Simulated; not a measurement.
The calculation used an electronic-structure code, DFT PBE, scalar-relativistic, plane waves, PAW. Settings: cutoff 420 eV, Γ-centred meshes spaced at most about 0.3 Å⁻¹ (2π included), Gaussian smearing. No spin polarisation.

Each guess is relaxed in cell and atoms at zero pressure, on a coarse mesh first where it starts far from rest and then on a converged one. The steps can't lower the symmetry of the start, but it can rise. Energies are static (0 K, no zero-point motion).

Two unrelaxed guesses for Mg₃CdSe₄:

A.

```xyz
8
Lattice="4.0509 0.0000 0.0000 0.0000 4.0509 0.0000 0.0000 0.0000 11.4577" Properties=species:S:1:pos:R:3 pbc="T T T"
Mg    0.0000    0.0000    8.5933
Mg    2.0255    2.0255    0.0000
Mg    0.0000    0.0000    2.8644
Cd    2.0255    2.0255    5.7288
Se    2.0255    0.0000    1.4322
Se    0.0000    2.0255    4.2966
Se    2.0255    0.0000    7.1610
Se    0.0000    2.0255   10.0255
```

B.

```xyz
8
Lattice="4.0509 0.0000 0.0000 0.0000 4.0509 0.0000 0.0000 0.0000 11.4577" Properties=species:S:1:pos:R:3 pbc="T T T"
Mg    2.0255    2.0255    2.8644
Mg    0.0000    0.0000    5.7288
Mg    2.0255    2.0255    8.5933
Cd    0.0000    0.0000    0.0000
Se    0.0000    0.0000    2.8644
Se    2.0255    2.0255    5.7288
Se    0.0000    0.0000    8.5933
Se    2.0255    2.0255    0.0000
```

Task: Do they relax into the same structure? If not, which is lower?

Result: No. A ends lower, by 58 meV/atom. A: P-4m2 at 23.5 Å³/atom → P-4m2 at 27.6 Å³/atom; B: P4/mmm at 23.5 Å³/atom → P4/mmm at 21.7 Å³/atom. Counting Se atoms around Cd and Mg (those within 1.25 times the shortest such distance or 1.15 times the sum of covalent radii), the end of A has Mg 4, Cd 4 and the end of B has Mg 6, Cd 6. End of A. Conventional cell: a = 4.284 Å, c = 12.037 Å. Mg on a site of symmetry 2mm is surrounded by 4 Se at 2.60 Å; around Cd lie 4 Se at 2.67 Å; Se on its first site has 4 Mg at 2.60 Å; 2 more sites not described. End of B. Conventional cell: a = 3.940 Å, c = 11.169 Å. Mg on a site of symmetry 4mm is surrounded by 6 Se at 2.75–2.83 Å; Cd is surrounded by 6 Se at 2.79–2.86 Å; Se on a site of symmetry 4mm is surrounded by 5 Mg at 2.73–2.79 Å and 1 Cd at 2.86 Å; 3 more sites not described.

Cells without such a test can be saddle points. Shaken at random and relaxed again, the end of A came back.
